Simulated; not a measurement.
**Two states of CrCdF6**

```xyz
8
Lattice="2.4010 4.3632 0.1999 -2.5614 4.4558 0.1188 0.1275 -2.7718 4.6275" Properties=species:S:1:pos:R:3 pbc="T T T"
Cd   -0.0074    2.9717    2.5815
Cr   -0.0284    6.0332    4.8451
F    -0.9278    1.4808    3.7581
F     1.7396    2.8720    3.8683
F    -0.8211    4.6209    3.8607
F     1.0853    4.3535    1.1669
F    -1.8014    3.0765    1.2909
F     0.7009    1.3316    1.1299
```

The numbers come from plane-wave PAW DFT: r2SCAN, with U_eff = 6.84 eV on Cr d (all-electron-ortho-atomic projectors), 500 eV, 4×4×4 Γ-centred k points, cold occupations (width 0.0273 eV). Nothing was relaxed.

State A: Cr2 up (collinear spin). State B: no moments (no spin polarisation).

**Question.** Compare the two self-consistent states.

**Answer.** State A is lower by 261.5 meV an atom at zero smearing.

| state | free energy (meV/atom) | largest moment in a small sphere (μB) | net moment (μB/cell) | gap on mesh (eV) | pressure (GPa) | largest force (eV/Å) |
| --- | --- | --- | --- | --- | --- | --- |
| A | 0.0 | 1.64 | 2.00 | 2.01 | 4.1 | 3.16 |
| B | 261.5 | 0.00 | 0.00 | 2.53 | 3.2 | 3.96 |

Origin: a strained cell with displaced atoms, so it need not be a known compound. Caveats: atoms or cell far from equilibrium.

Of two timed runs behind this (inputs of 8 atoms), the shorter took 25 s of wall time and the longer 1.8 min, on one thread (processor not recorded). The program was a development build.
